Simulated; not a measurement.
# CoCl2, single run

The input file (plane waves):

```yaml
crystal:
  lattice:
    - [5.60500475, 0.0, 0.0]
    - [0.0, 5.60500475, 0.0]
    - [0.0, 0.0, 3.68445927]
  atoms:
    - { symbol: Co, position: [0.0, 0.0, 0.0], spin: 2.4 }
    - { symbol: Co, position: [0.5, 0.5, 0.5], spin: -2.4 }
    - { symbol: Cl, position: [0.304, 0.304, 0.0] }
    - { symbol: Cl, position: [0.696, 0.696, 0.0] }
    - { symbol: Cl, position: [0.804, 0.196, 0.5] }
    - { symbol: Cl, position: [0.196, 0.804, 0.5] }
kpoints:
  mp_grid: { grid: [3, 3, 5], shift: [0, 0, 0] }
magnetization:
  spin_polarized: true
scf:
  occupations: { method: gaussian, width: 0.05 }
  mixing: { algorithm: broyden, beta: 0.05, ndim: 16 }
hamiltonian:
  pseudopotentials: { kind: paw }
  xc: pbe
basis:
  ecutwfc: 420
output:
  forces: true
  stress: true
  eigenvalues: true
```

The command:

```bash
dft run input.yaml --threads 1 --pin off --max-ram 2560MiB --backend cpu --events-out ev --progress --plain --runs-dir out
```

Origin of the cell: a known structure type with other elements, at an estimated volume, so it need not be a known compound.

Output (shortened):

```
SCF iter   1: F=—  HF=-14573.457738 eV  Δρ=1.34e-1  dr2=5.77e1  dr2_m=4.30e0  M=0.001 μB ∫|m|=2.565 μB  defer=4
SCF iter   2: F=—  HF=-14573.353662 eV  Δρ=1.12e-1  dr2=4.32e1  dr2_m=2.74e0  M=0.000 μB ∫|m|=2.878 μB  defer=90  κ⁻¹=1.0e0(r=1)
SCF iter   3: F=—  HF=-14574.036288 eV  Δρ=2.62e-2  dr2=2.21e0  dr2_m=1.76e-1  M=0.000 μB ∫|m|=4.246 μB  defer=90  κ⁻¹=1.9e-4(r=2)
SCF iter   4: F=—  HF=-14574.221868 eV  Δρ=3.78e-2  dr2=1.36e0  dr2_m=4.27e-1  M=0.000 μB ∫|m|=4.540 μB  defer=84  κ⁻¹=9.6e-5(r=3)
SCF iter   5: F=—  HF=-14573.154478 eV  Δρ=2.58e-2  dr2=3.77e-1  dr2_m=6.00e-1  M=-0.001 μB ∫|m|=4.983 μB  defer=82  κ⁻¹=1.0e-5(r=4)
SCF iter   6: F=—  HF=-14573.158729 eV  Δρ=2.57e-2  dr2=3.73e-1  dr2_m=5.95e-1  M=-0.001 μB ∫|m|=4.980 μB  defer=82  κ⁻¹=1.7e-6(r=5)
SCF iter   7: F=—  HF=-14573.155539 eV  Δρ=2.54e-2  dr2=3.98e-1  dr2_m=5.63e-1  M=-0.000 μB ∫|m|=4.984 μB  defer=82  κ⁻¹=1.7e-6(r=6)
SCF iter   8: F=—  HF=-14573.272322 eV  Δρ=1.37e-2  dr2=1.07e-1  dr2_m=1.63e-1  M=-0.001 μB ∫|m|=5.058 μB  defer=82  κ⁻¹=8.0e-8(r=7)
SCF iter   9: F=—  HF=-14573.815772 eV  Δρ=2.90e-2  dr2=3.16e-1  dr2_m=5.61e-1  M=0.001 μB ∫|m|=5.127 μB  defer=82
SCF iter  10: F=—  HF=-14573.465538 eV  Δρ=6.54e-3  dr2=1.73e-1  dr2_m=1.97e-3  M=-0.004 μB ∫|m|=5.145 μB  defer=82
[… 9 lines left out …]
SCF iter  20: F=—  HF=-14573.438007 eV  Δρ=1.19e-4  dr2=1.52e-5  dr2_m=4.31e-6  M=-0.000 μB ∫|m|=5.264 μB  defer=82  κ⁻¹=5.5e-8(r=10)
SCF iter  21: F=—  HF=-14573.438007 eV  Δρ=6.03e-5  dr2=6.17e-6  dr2_m=8.84e-7  M=-0.000 μB ∫|m|=5.264 μB  defer=82  κ⁻¹=8.2e-9(r=11)
SCF iter  22: F=—  HF=-14573.438008 eV  Δρ=4.61e-5  dr2=6.43e-6  dr2_m=1.50e-7  M=0.000 μB ∫|m|=5.264 μB  defer=82  κ⁻¹=2.9e-9(r=12)
SCF iter  23: F=—  HF=-14573.438007 eV  Δρ=2.00e-5  dr2=8.38e-7  dr2_m=7.83e-8  M=0.000 μB ∫|m|=5.264 μB  defer=82  κ⁻¹=2.1e-9(r=13)
SCF iter  24: F=—  HF=-14573.438007 eV  Δρ=1.19e-5  dr2=3.42e-7  dr2_m=3.41e-8  M=0.000 μB ∫|m|=5.264 μB  defer=82  κ⁻¹=1.9e-9(r=14)
SCF iter  25: F=—  HF=-14573.438007 eV  Δρ=1.22e-5  dr2=5.21e-7  dr2_m=3.09e-8  M=0.000 μB ∫|m|=5.264 μB  defer=82  κ⁻¹=3.3e-10(r=15)
SCF iter  26: F=—  HF=-14573.438007 eV  Δρ=9.49e-6  dr2=3.45e-7  dr2_m=2.18e-8  M=0.000 μB ∫|m|=5.264 μB  defer=82  κ⁻¹=4.6e-11(r=16)
SCF iter  27: F=—  HF=-14573.438007 eV  Δρ=7.30e-6  dr2=1.85e-7  dr2_m=1.47e-8  M=0.000 μB ∫|m|=5.264 μB  defer=82  κ⁻¹=1.8e-11(r=16)
SCF iter  28: F=—  HF=-14573.438007 eV  Δρ=2.86e-6  dr2=1.88e-8  dr2_m=1.99e-9  M=0.000 μB ∫|m|=5.264 μB  defer=82  κ⁻¹=4.0e-11(r=16)
SCF iter  29: F=-14573.438007 eV  HF=-14573.438007 eV  Δρ=1.93e-6  dr2=1.05e-8  dr2_m=1.21e-9  M=0.000 μB ∫|m|=5.264 μB
an SCF along what the orbitals of the run's state read of its open shells (or to have them read: on a GPU, or by another smearing), with 4 of the crystal's symmetry operations given up (15 k- […]
this state was not tested for a lower state beside it, because the mixer in use, unlike msr1, does not test its closes by its own steps (another_mixer; see scf.mixing.algorithm and scf.lower_state_search)
SCF converged after 29 iterations
Magnetization: 0.0000 μB (31.0000 up, 31.0000 down)
Absolute magnetization: 5.2641 μB (∫|ρ↑−ρ↓|, with the PAW one-centre terms)
Spin contamination: 2.7970 ħ² per cell (⟨S²⟩ above its minimum at these occupations)
Per-site moments (μB) at R_I (Å): [(2.376535, 0.994005), (-2.376525, 0.994005), (-0.034662, 0.994005), (-0.034662, 0.994005), (0.034658, 0.994005), (0.034658, 0.994005)]
Free energy (F): -14573.438007 eV
Harris-Foulkes:  -14573.438007 eV  (|F-HF|=8.97e-9)
Internal energy: -14573.437902 eV  (E = F + TS)
E sigma→0 (E₀):  -14573.437955 eV
Entropy (-TS):   -0.000105 eV (-0.018 meV/atom)
Fermi energy:    6.611747 eV
--- Per-component energies (eV) ---
  E_band       = -914.306372
  E_kinetic    = 1532.518739
  E_local      = -9628.829027  (includes V_loc(G=0)·N_el)
  E_nonlocal   = 1043.981500
  E_hartree    = 4000.040635
  E_xc         = -738.427250
  E_vxc        = -887.704333  (∫ρ·V_xc dr)
  E_paw        = -5675.261989  (= ΣΔE_a)
  E_vpaw       = -974.353252  (= ΣTr[D̂ρ^β])
  E_aug_tail   = 0.000530  (compensation charges beyond the density's cutoff)
  E_ewald      = -5107.461040
  E_smearing   = -0.000105  (= −TS)
  Σ components = -14573.438007   (vs F -14573.438007, Δ=0.00e0)
--- Forces (eV/Å), atoms counted from 1 ---
  atom   1  Co    -0.000000    -0.000000     0.000000
  atom   2  Co     0.000000     0.000000     0.000000
  atom   3  Cl    -0.039480    -0.039480     0.000000
  atom   4  Cl     0.039480     0.039480     0.000000
  atom   5  Cl    -0.039469     0.039469     0.000000
  atom   6  Cl     0.039469    -0.039469     0.000000
  max |Σ_I F_I| component: 1.39e-17 eV/Å
--- Stress (GPa, compression-positive) ---
        2.081752       0.000040       0.000000
        0.000040       2.081752       0.000000
        0.000000       0.000000       1.243659
  P = ⅓ Tr σ = 1.8024 GPa (18.024 kbar)
```

Caveats: one start, so the magnetic state may not be the lowest.

The run took 27 s on 1 thread of Arm Neoverse V1, with other jobs on the host, peak memory 0.52 GiB, from the program's own first density.
